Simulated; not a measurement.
## Ba on Co(0001): change of the work function

How does one ordered layer of Ba (bridge site) change the work function of Co(0001), and what dipole does each adsorbate carry?

Main program and level: unnamed code; plane-wave DFT, PBE, built-in PAW, in the first sound run; inputs show where later runs differ.

### 1. Set-up

The cell holds 4 atoms: 4 Co. Its edges and angles: a = 2.510 Å, b = 2.510 Å, c = 24.107 Å, α = 90.0°, β = 90.0°, γ = 60.0°. Vacuum lies along c.

Coordinates:

```cif
data_structure
_symmetry_space_group_name_H-M 'P 1'
_symmetry_Int_Tables_number 1
_cell_length_a 2.5100
_cell_length_b 2.5100
_cell_length_c 24.1068
_cell_angle_alpha 90.000
_cell_angle_beta 90.000
_cell_angle_gamma 60.000
_cell_volume 131.53
loop_
_atom_site_label
_atom_site_type_symbol
_atom_site_fract_x
_atom_site_fract_y
_atom_site_fract_z
_atom_site_occupancy
Co1 Co 0.66667 0.66667 0.37334 1
Co2 Co 0.00000 0.00000 0.45778 1
Co3 Co 0.66667 0.66667 0.54222 1
Co4 Co 0.00000 0.00000 0.62666 1
```

### 2. The clean slab

The bare slab comes first, as the zero from which every change is counted. The two lowest layers are held at bulk places and the upper ones relax. The dipole correction removes the false field that a one-sided slab makes across the periodic vacuum, so each face gets a flat vacuum level of its own.

input.yaml

```yaml
crystal:
  lattice:
    - [2.51, 0.0, 0.0]
    - [1.255, 2.1737237635, 0.0]
    - [0.0, 0.0, 24.10683]
  atoms:
    - { symbol: Co, position: [0.6666666667, 0.6666666667, 0.3733381784], spin: 1.7 }
    - { symbol: Co, position: [0.0, 0.0, 0.4577793928], spin: 1.7 }
    - { symbol: Co, position: [0.6666666667, 0.6666666667, 0.5422206072], spin: 1.7 }
    - { symbol: Co, position: [0.0, 0.0, 0.6266618216], spin: 1.7 }
magnetization:
  spin_polarized: true
kpoints:
  mp_grid: { grid: [14, 14, 1] }
hamiltonian:
  xc: pbe
scf:
  occupations: { method: fermi_dirac, width: 0.1 }
  convergence: { dr2_threshold: 1.0e-08 }
efield:
  axis: 3
  dipole_correction: true
  ramp_position: 0.97
  ramp_width: 0.06
relax:
  f_tol: 0.02
  max_steps: 60
  constraints: [{ sites: [0, 1] }]
output:
  write_potential: true
  write_density: true
  volumetric_format: npy
```

Command:

```console
$ dft run input.yaml --threads 4 --pin off --max-ram 12288MiB --backend cpu --events-out ev --progress --plain --runs-dir out
```

Numbers of over 12 decimals in the logs are rounded to 6 here.

The program printed:

```text
Engine: dft, aarch64-unknown-linux-gnu
Pseudopotentials: kind: paw
Pseudopotential: Co, paw, valence charge 17, recommended cutoff 420 eV (normal), Co.paw
Functional definition: PBE
  parameter kappa = 0.804
  parameter beta = 0.066725
  exchange = pbe_x(kappa = kappa, mu = beta*pi^2/3)
  correlation = pbe_c(beta = beta)
Crystal: 4 atoms, lattice volume = 131.528 Å³
Basis set: ecut = 420 eV, 2559 PW (Γ), exchange–correlation on 36×36×324 points (8 copies of the dense FFT grid, shifted against one another)
Bands: 45, of which v1, the nominal top of the filled ones, is band 34 counted from 1 (33 counted from 0)
Symmetry: 6 space group operations
k-points: 24 of 196 (time reversal used)
Non-local potential: Co, projectors of the file, l = 0: 3, l = 1: 2, l = 2: 3, l = 3: 1
PAW form: soft (Blöchl's): semilocal exchange-correlation on the pseudo side does not see the compensation charge
PAW one-centre angular grid: Co, 590 points (default); XC on 64 Gauss nodes
Initial density: superposition of atomic densities (neutral atoms: chi_scale 0, normalization atom)
Starting moments: Σ|m| = 6.8 μB on 4 of 4 sites
Initial wavefunctions: pseudopotential atomic-orbital guess
Functional: x = pbe(κ = 0.804, μ = 0.219515), c = pbe(β = 0.066725)
SCF iter   1: F=—  HF=-20501.301654 eV  |F-HF|=—  |Δ(HF+E_count)|=         —  Δρ=4.96e-2 (↑1.05e-2 ↓4.96e-2)  dr2=5.46e0  dr2_m=7.33e-1  M=6.868 μB ∫|m|=7.073 μB  β_m=1.00  ethr=3.10e-3  p=0.000 e·Å  D=5.04e-13 V/Å  ΔV_dip=-0.00 eV  dr2_dipole=9.13e-8  V_vac-E_F(+/−)=7.43/7.43 eV  ⟨swp⟩=11.7  Hψ=11324  notcnv=0  defer=18
Mixer restart at iter 1: flushing history
efield: sawtooth ramp at fractional position 0.9700 (set: `efield.ramp_position`, or a place that a band, a saddle search or an elastic batch's reference lends), width 0.0600; the density the first Hamiltonian is built on has a dipole p = 0.000 e·Å; the dipole correction subtracts the counter field D = 5.04e-13 V/Å, which shifts the + side's vacuum level by -0.00 eV against the − side's; the planar-averaged density in the ramp window peaks in size at 9.3e-6 e/Å³
preconditioner: auto → LDOS  [metal: Δε(μ)=0.016 eV  Ē_g=6.897 eV  σ=0.100 eV  W_gap=0.04  n_scr=18 (ndim 8)  ℏωp=19.4 eV  f_vac=0.597  D(μ)=4.52/eV (n_scr^D=18)]
spin=Collinear: LDOS preconditioning applied to the charge; magnetization (m = ρ↑ − ρ↓) channel mixes plain (no charge-response kernel on spin).
SCF iter   2: F=—  HF=-20500.655876 eV  |F-HF|=—  |Δ(HF+E_count)|=   6.46e-1  Δρ=1.22e-2 (↑1.22e-2 ↓7.38e-3)  dr2=4.59e-1  dr2_m=7.10e-2  M=6.883 μB ∫|m|=7.353 μB  β_m=0.34  ethr=3.10e-3  p=-0.000 e·Å  D=-1.63e-5 V/Å  ΔV_dip=0.00 eV  dr2_dipole=1.11e-8  V_vac-E_F(+/−)=6.49/6.49 eV  ⟨swp⟩=2.8  Hψ=3897  notcnv=0  defer=52
density mixer auto → msr1: a metal under ldos (density of states about μ 3.21 of a free-electron gas's, 18 screened modes)
SCF iter   3: F=—  HF=-20501.971551 eV  |F-HF|=—  |Δ(HF+E_count)|=    1.32e0  Δρ=4.67e-3 (↑4.67e-3 ↓4.44e-3)  dr2=8.61e-2  dr2_m=1.49e-2  M=6.885 μB ∫|m|=7.435 μB  β_m=0.48  ethr=6.75e-4  p=-0.000 e·Å  D=-1.71e-5 V/Å  ΔV_dip=0.00 eV  dr2_dipole=5.02e-9  V_vac-E_F(+/−)=5.88/5.88 eV  ⟨swp⟩=3.0  Hψ=3741  notcnv=0  defer=51
SCF iter   4: F=—  HF=-20502.967191 eV  |F-HF|=—  |Δ(HF+E_count)|=         —  Δρ=4.94e-3 (↑4.94e-3 ↓2.72e-3)  dr2=4.38e-2  dr2_m=6.00e-3  M=6.911 μB ∫|m|=7.579 μB  β_m=0.48  ethr=1.27e-4  p=-0.000 e·Å  D=-1.96e-7 V/Å  ΔV_dip=0.00 eV  dr2_dipole=1.53e-8  V_vac-E_F(+/−)=5.25/5.25 eV  ⟨swp⟩=3.2  Hψ=4762  notcnv=0  defer=53
SCF iter   5: F=—  HF=-20503.129318 eV  |F-HF|=—  |Δ(HF+E_count)|=   1.62e-1  Δρ=2.40e-3 (↑1.64e-3 ↓2.40e-3)  dr2=1.32e-2  dr2_m=1.29e-3  M=6.846 μB ∫|m|=7.537 μB  β_m=0.67  ethr=6.44e-5  p=-0.000 e·Å  D=-4.36e-6 V/Å  ΔV_dip=0.00 eV  dr2_dipole=4.58e-10  V_vac-E_F(+/−)=5.09/5.09 eV  ⟨swp⟩=2.3  Hψ=3991  notcnv=0  defer=62
SCF iter   6: F=—  HF=-20503.158768 eV  |F-HF|=—  |Δ(HF+E_count)|=   2.95e-2  Δρ=9.35e-4 (↑7.53e-4 ↓9.35e-4)  dr2=2.47e-3  dr2_m=1.20e-4  M=6.815 μB ∫|m|=7.517 μB  β_m=0.82  ethr=1.94e-5  p=0.000 e·Å  D=1.06e-6 V/Å  ΔV_dip=-0.00 eV  dr2_dipole=6.14e-9  V_vac-E_F(+/−)=5.03/5.03 eV  ⟨swp⟩=2.2  Hψ=3795  notcnv=0  defer=62
SCF iter   7: F=—  HF=-20503.161773 eV  |F-HF|=—  |Δ(HF+E_count)|=   3.00e-3  Δρ=5.24e-4 (↑5.24e-4 ↓4.70e-4)  dr2=9.86e-4  dr2_m=1.08e-5  M=6.800 μB ∫|m|=7.510 μB  β_m=0.72  ethr=3.63e-6  p=-0.000 e·Å  D=-7.12e-6 V/Å  ΔV_dip=0.00 eV  dr2_dipole=4.31e-8  V_vac-E_F(+/−)=5.00/5.00 eV  ⟨swp⟩=2.5  Hψ=4216  notcnv=0  defer=64
SCF iter   8: F=—  HF=-20503.161721 eV  |F-HF|=—  |Δ(HF+E_count)|=   5.22e-5  Δρ=1.95e-4 (↑1.19e-4 ↓1.95e-4)  dr2=6.26e-5  dr2_m=5.90e-6  M=6.798 μB ∫|m|=7.512 μB  β_m=0.69  ethr=1.45e-6  p=0.000 e·Å  D=1.87e-6 V/Å  ΔV_dip=-0.00 eV  dr2_dipole=2.11e-9  V_vac-E_F(+/−)=4.99/4.99 eV  ⟨swp⟩=2.6  Hψ=4109  notcnv=0  defer=65
SCF iter   9: F=—  HF=-20503.161728 eV  |F-HF|=—  |Δ(HF+E_count)|=   7.30e-6  Δρ=4.50e-5 (↑3.21e-5 ↓4.50e-5)  dr2=6.00e-6  dr2_m=5.14e-7  M=6.797 μB ∫|m|=7.513 μB  β_m=0.68  ethr=9.20e-8  p=-0.000 e·Å  D=-8.10e-7 V/Å  ΔV_dip=0.00 eV  dr2_dipole=2.22e-9  V_vac-E_F(+/−)=4.98/4.98 eV  ⟨swp⟩=2.3  Hψ=3197  notcnv=0  defer=65
SCF iter  10: F=—  HF=-20503.161731 eV  |F-HF|=—  |Δ(HF+E_count)|=   2.72e-6  Δρ=1.32e-5 (↑1.16e-5 ↓1.32e-5)  dr2=1.97e-7  dr2_m=1.34e-7  M=6.797 μB ∫|m|=7.513 μB  β_m=0.75  ethr=8.82e-9  p=0.000 e·Å  D=8.29e-7 V/Å  ΔV_dip=-0.00 eV  dr2_dipole=4.14e-11  V_vac-E_F(+/−)=4.98/4.98 eV  ⟨swp⟩=2.4  Hψ=3732  notcnv=0  defer=65
SCF iter  11: F=—  HF=-20503.161731 eV  |F-HF|=—  |Δ(HF+E_count)|=   3.92e-7  Δρ=1.31e-5 (↑4.19e-6 ↓1.31e-5)  dr2=1.86e-7  dr2_m=4.98e-8  M=6.796 μB ∫|m|=7.513 μB  β_m=0.85  ethr=2.89e-10  p=-0.000 e·Å  D=-1.87e-6 V/Å  ΔV_dip=0.00 eV  dr2_dipole=3.55e-9  V_vac-E_F(+/−)=4.98/4.98 eV  ⟨swp⟩=3.0  Hψ=4464  notcnv=0  defer=65
SCF iter  12: F=—  HF=-20503.161731 eV  |F-HF|=—  |Δ(HF+E_count)|=   5.80e-8  Δρ=7.08e-6 (↑4.47e-6 ↓7.08e-6)  dr2=1.24e-7  dr2_m=1.15e-8  M=6.796 μB ∫|m|=7.513 μB  β_m=0.76  ethr=2.73e-10  p=0.000 e·Å  D=3.40e-6 V/Å  ΔV_dip=-0.00 eV  dr2_dipole=1.53e-8  V_vac-E_F(+/−)=4.98/4.98 eV  ⟨swp⟩=2.0  Hψ=3014  notcnv=0  defer=65
SCF iter  13: F=—  HF=-20503.161731 eV  |F-HF|=—  |Δ(HF+E_count)|=   2.41e-8  Δρ=2.29e-6 (↑2.29e-6 ↓2.01e-6)  dr2=1.55e-8  dr2_m=2.05e-9  M=6.796 μB ∫|m|=7.513 μB  β_m=0.68  ethr=1.82e-10  p=-0.000 e·Å  D=-1.36e-6 V/Å  ΔV_dip=0.00 eV  dr2_dipole=1.23e-9  V_vac-E_F(+/−)=4.98/4.98 eV  ⟨swp⟩=2.1  Hψ=3182  notcnv=0  defer=65
[...]
preconditioner: auto → LDOS  [metal: Δε(μ)=0.064 eV  Ē_g=6.722 eV  σ=0.100 eV  W_gap=0.16  n_scr=12 (ndim 8)  ℏωp=19.4 eV  f_vac=0.612  D(μ)=3.70/eV (n_scr^D=16)]
spin=Collinear: LDOS preconditioning applied to the charge; magnetization (m = ρ↑ − ρ↓) channel mixes plain (no charge-response kernel on spin).
SCF iter   2: F=—  HF=-20503.184989 eV  |F-HF|=—  |Δ(HF+E_count)|=   8.97e-5  Δρ=1.22e-4 (↑1.22e-4 ↓1.20e-4)  dr2=2.99e-4  dr2_m=1.19e-6  M=6.772 μB ∫|m|=7.474 μB  β_m=0.31  ethr=1.39e-6  p=0.002 e·Å  D=2.51e-3 V/Å  ΔV_dip=-0.06 eV  dr2_dipole=1.15e-4  V_vac-E_F(+/−)=4.94/5.00 eV  ⟨swp⟩=2.1  Hψ=3197  notcnv=0  defer=79
density mixer auto → msr1: a metal under ldos (density of states about μ 2.81 of a free-electron gas's, 18 screened modes)
SCF iter   3: F=—  HF=-20503.184989 eV  |F-HF|=—  |Δ(HF+E_count)|=   3.73e-8  Δρ=1.23e-4 (↑1.23e-4 ↓6.41e-5)  dr2=7.86e-5  dr2_m=5.03e-6  M=6.772 μB ∫|m|=7.474 μB  β_m=0.43  ethr=4.39e-7  p=0.002 e·Å  D=2.39e-3 V/Å  ΔV_dip=-0.06 eV  dr2_dipole=2.54e-5  V_vac-E_F(+/−)=4.94/4.99 eV  ⟨swp⟩=1.6  Hψ=2360  notcnv=0  defer=79
SCF iter   4: F=—  HF=-20503.185003 eV  |F-HF|=—  |Δ(HF+E_count)|=   1.40e-5  Δρ=5.55e-5 (↑5.01e-5 ↓5.55e-5)  dr2=2.16e-5  dr2_m=2.47e-6  M=6.773 μB ∫|m|=7.475 μB  β_m=0.50  ethr=1.16e-7  p=0.002 e·Å  D=2.44e-3 V/Å  ΔV_dip=-0.06 eV  dr2_dipole=6.13e-6  V_vac-E_F(+/−)=4.93/4.99 eV  ⟨swp⟩=1.9  Hψ=2642  notcnv=0  defer=79
SCF iter   5: F=—  HF=-20503.185011 eV  |F-HF|=—  |Δ(HF+E_count)|=   8.64e-6  Δρ=5.18e-5 (↑5.18e-5 ↓3.22e-5)  dr2=9.21e-7  dr2_m=2.00e-6  M=6.773 μB ∫|m|=7.476 μB  β_m=0.64  ethr=3.18e-8  p=0.002 e·Å  D=2.48e-3 V/Å  ΔV_dip=-0.06 eV  dr2_dipole=2.20e-7  V_vac-E_F(+/−)=4.93/4.99 eV  ⟨swp⟩=2.0  Hψ=3042  notcnv=0  defer=79
SCF iter   6: F=—  HF=-20503.185015 eV  |F-HF|=—  |Δ(HF+E_count)|=   3.55e-6  Δρ=2.48e-5 (↑2.48e-5 ↓7.63e-6)  dr2=7.39e-7  dr2_m=1.74e-7  M=6.774 μB ∫|m|=7.476 μB  β_m=0.62  ethr=1.35e-9  p=0.002 e·Å  D=2.51e-3 V/Å  ΔV_dip=-0.06 eV  dr2_dipole=1.45e-8  V_vac-E_F(+/−)=4.93/4.99 eV  ⟨swp⟩=2.9  Hψ=4245  notcnv=0  defer=79
SCF iter   7: F=—  HF=-20503.185015 eV  |F-HF|=—  |Δ(HF+E_count)|=   1.94e-7  Δρ=8.76e-6 (↑7.69e-6 ↓8.76e-6)  dr2=3.09e-7  dr2_m=2.25e-8  M=6.774 μB ∫|m|=7.476 μB  β_m=0.56  ethr=1.09e-9  p=0.002 e·Å  D=2.51e-3 V/Å  ΔV_dip=-0.06 eV  dr2_dipole=6.05e-8  V_vac-E_F(+/−)=4.93/4.99 eV  ⟨swp⟩=2.1  Hψ=3789  notcnv=0  defer=79
SCF iter   8: F=—  HF=-20503.185015 eV  |F-HF|=—  |Δ(HF+E_count)|=   5.30e-8  Δρ=3.59e-6 (↑3.59e-6 ↓2.00e-6)  dr2=1.11e-8  dr2_m=8.54e-9  M=6.774 μB ∫|m|=7.476 μB  β_m=0.67  ethr=4.54e-10  p=0.002 e·Å  D=2.51e-3 V/Å  ΔV_dip=-0.06 eV  dr2_dipole=7.27e-10  V_vac-E_F(+/−)=4.93/4.99 eV  ⟨swp⟩=2.6  Hψ=3582  notcnv=0  defer=79
SCF iter   9: F=—  HF=-20503.185015 eV  |F-HF|=—  |Δ(HF+E_count)|=   3.39e-8  Δρ=1.91e-6 (↑1.79e-6 ↓1.91e-6)  dr2=1.43e-8  dr2_m=1.35e-9  M=6.774 μB ∫|m|=7.476 μB  β_m=0.54  ethr=1.64e-11  p=0.002 e·Å  D=2.51e-3 V/Å  ΔV_dip=-0.06 eV  dr2_dipole=2.56e-11  V_vac-E_F(+/−)=4.93/4.99 eV  ⟨swp⟩=2.7  Hψ=4088  notcnv=0  defer=79
SCF iter  10: F=—  HF=-20503.185015 eV  |F-HF|=—  |Δ(HF+E_count)|=   4.11e-9  Δρ=6.90e-7 (↑6.90e-7 ↓5.72e-7)  dr2=3.20e-10  dr2_m=3.22e-10  M=6.774 μB ∫|m|=7.476 μB  β_m=0.63  ethr=1.64e-11  p=0.002 e·Å  D=2.51e-3 V/Å  ΔV_dip=-0.06 eV  dr2_dipole=5.19e-12  V_vac-E_F(+/−)=4.93/4.99 eV  ⟨swp⟩=2.1  Hψ=3506  notcnv=0  defer=79
SCF iter  11: F=-20503.185015 eV  HF=-20503.185015 eV  |F-HF|=5.41e-9  |Δ(HF+E_count)|=   5.89e-9  Δρ=8.11e-7 (↑4.94e-7 ↓8.11e-7)  dr2=5.18e-9  dr2_m=1.31e-10  M=6.774 μB ∫|m|=7.476 μB  ethr=1.00e-12  p=0.002 e·Å  D=2.51e-3 V/Å  ΔV_dip=-0.06 eV  dr2_dipole=1.46e-9  V_vac-E_F(+/−)=4.93/4.99 eV  ⟨swp⟩=6.3  Hψ=12698  notcnv=0
SCF 4 converged in 11 iterations: F = -20503.185015 eV  dr2 = 5.18e-9
relax step   4: F+E_penalty+E_count = -20503.18501476 eV  Δ(F+E_penalty+E_count) = -2.550e-4 eV  max|allowed force component| = 6.112e-3 eV/Å  Δτ_max = 0.0078 Å  (11 SCF iters, accepted)
NSCF: frozen V_eff on 24 k-points
the band table was solved once a step of the walk had ended and its energy, with any forces and stress, was formed, with the checks that follow a solve (11863 applications of the Hamiltonian). They found nothing against the state; the energy, forces and stress were not computed again (output.eigenvalues in the input reference)
WARN: The output density's exchange-correlation potential varies sharply where the density is thin. Do not read a vacuum level from v_tot or v_xc, or from such a field of the output density. On a cell that repeats whose density bears no net charge and no dipole along the vacuum's axis use v_es (v_loc + v_h of the components); under efield.dipole_correction with no amplitude use v_es + v_field, which holds any externa [...]
SCF converged after 11 iterations
Magnetization: 6.7737 μB (37.3869 up, 30.6131 down)
Absolute magnetization: 7.4788 μB (∫|ρ↑−ρ↓|, with the PAW one-centre terms)
Spin contamination: 0.1479 ħ² per cell (⟨S²⟩ above its minimum at these occupations)
Per-site moments (μB) at R_I (Å): [(1.806746, 1.030734), (1.746841, 1.030734), (1.732019, 1.000957), (1.780767, 1.000957)]
Free energy (F): -20503.185015 eV
Harris-Foulkes:  -20503.185015 eV  (|F-HF|=5.41e-9)
Internal energy: -20503.056442 eV  (E = F + TS)
E sigma→0 (E₀):  -20503.120729 eV
Entropy (-TS):   -0.128572 eV (-32.143 meV/atom)
Fermi energy:    2.952847 eV
Dipole field:    D = 0.002571 V/Å  (p = 0.001869 e·Å, saw-weighted, corrected)
Work function:   Φ+ = 4.9295 eV   Φ− = 4.9915 eV
Levels:          The Fermi level and band energies are counted from a zero that moves with the ramp; work functions are not
--- Per-component energies (eV) ---
  E_band       = -2041.884010
  E_kinetic    = 1808.885662
  E_local      = -151295.520255  (includes V_loc(G=0)·N_el)
  E_nonlocal   = 1821.401994
  E_hartree    = 74199.137607
  E_xc         = -632.266264
  E_vxc        = -815.559017  (∫ρ·V_xc dr)
  E_paw        = -6063.666949  (= ΣΔE_a)
  E_vpaw       = -1959.374116  (= ΣTr[D̂ρ^β])
  E_aug_tail   = 0.000301  (compensation charges beyond the density's cutoff)
  E_efield     = 0.000002  (sawtooth field / dipole correction)
  E_vefield    = 0.002948  (∫n·V_field dr)
  E_ewald      = 59658.971460
  E_smearing   = -0.128572  (= −TS)
  E_closure    = 0.000000  (closes the sum)
  Σ components = -20503.185015   (vs F -20503.185015, Δ=0.00e0)
--- Forces (eV/Å), atoms counted from 1 ---
  atom   1  Co     0.00000000     0.00000000     0.49639000
  atom   2  Co    -0.00000000     0.00000000    -0.49476599
  atom   3  Co    -0.00000000     0.00000000     0.00447110
  atom   4  Co     0.00000000    -0.00000000    -0.00611200
  max |Σ_I F_I| component: 1.69e-5 eV/Å
--- Band table (eV; the first three rows and the last of 48) ---
  k-point 0 ↑: bands = [... 30 lower, 0.6085, 1.1345, 1.1345, 1.5275, 1.5275, 1.8880, 1.8880, 2.0261, ... 7 higher]
  k-point 1 ↑: bands = [... 30 lower, 0.6754, 1.0700, 1.1111, 1.4478, 1.5110, 1.5771, 1.7882, 1.8878, ... 7 higher]
  k-point 2 ↑: bands = [... 30 lower, 0.8513, 0.8617, 1.1005, 1.1098, 1.4364, 1.4794, 1.8850, 1.9938, ... 7 higher]
  k-point 23 ↓: bands = [... 30 lower, 3.1175, 3.6966, 3.7526, 3.7979, 3.9285, 3.9879, 7.8890, 8.4576, ... 7 higher]
--- Relaxed structure (4 steps of the walk, 4 accepted, 0 SCFs on fresh bases) ---
  F+E_penalty+E_count = -20503.18501476 eV   max|allowed force component| = 6.112e-3 eV/Å
  atoms:
    - { symbol: Co, position: [0.666667, 0.666667, 0.373338] }
    - { symbol: Co, position: [0.0, 0.0, 0.4577793928] }
    - { symbol: Co, position: [0.666667, 0.666667, 0.542676] }
    - { symbol: Co, position: [-3.999953901570421e-18, 0, 0.623413] }
```

The job ended after 44 s (4 threads of Arm Neoverse V1, shared host; peak memory 0.55 GiB; 2.8 min of CPU time).

Step by step:

```tsv
step	energy less that of the first step (eV)	largest force component (eV/Å)
1	0.0000	0.4824
2	-0.0152	0.3175
3	-0.0230	0.0621
4	-0.0233	0.0061
```

The run keeps the 6 symmetry operations that it works with, so distortions that break them were not tested.

The atoms that moved most (Å):

```tsv
atom	dx	dy	dz	length
Co4	0.000	0.000	-0.078	0.078
Co3	0.000	0.000	0.011	0.011
```

Numbers from this step:

| Item | Value |
| --- | --- |
| energy at zero smearing | -20503.1207 eV |
| total moment | 6.774 μB |
| site moments | 1.807, 1.747, 1.732, 1.781 μB |
| work function, upper face | 4.929 eV |
| work function, lower face | 4.991 eV |
| dipole along the normal | 0.001869 e·Å |
| step between the vacuum levels | -0.06197 eV |

Running mean over 2.03561 Å of the planar mean; the ramp of the sawtooth is left out. Electron's electrostatic potential energy less the Fermi level against z:

```tsv
z (Å)	electron's electrostatic potential energy less the Fermi level (eV)
3	4.99
4	4.99
5	4.99
6	4.93
7	4.21
8	-3.45
9	-10.3
10	-10.5
11	-10.6
12	-10.4
13	-10.6
14	-11.5
15	-10.4
16	-3.82
17	4.09
18	4.86
19	4.92
20	4.93
21	4.93
```

Site moment by atom:

```tsv
atom	site moment (μB)
Co1	1.81
Co2	1.75
Co3	1.73
Co4	1.78
```

The relaxation took 4 steps and lowered the energy by 0.023 eV; the largest force on the free atoms ends at 0.0061 eV/Å.

The work function of the upper face is 4.93 eV.

(Continued in part 2 of 4.)

[Logs are printed without paths, hosts, clocks, repeated set-up lines and the standing remarks that a program may print on its own settings, such as how far it seeks lower states.]

[Hosts, paths, dates, database ids (printed as entryN), source tags and the programs' standing remarks are cut or masked in the printed files.]

[Maps of the electrostatic potential energy from the program leave out the sawtooth potential of an applied field or a dipole correction, so their vacuum need not be flat; planar profiles and work functions include it.]
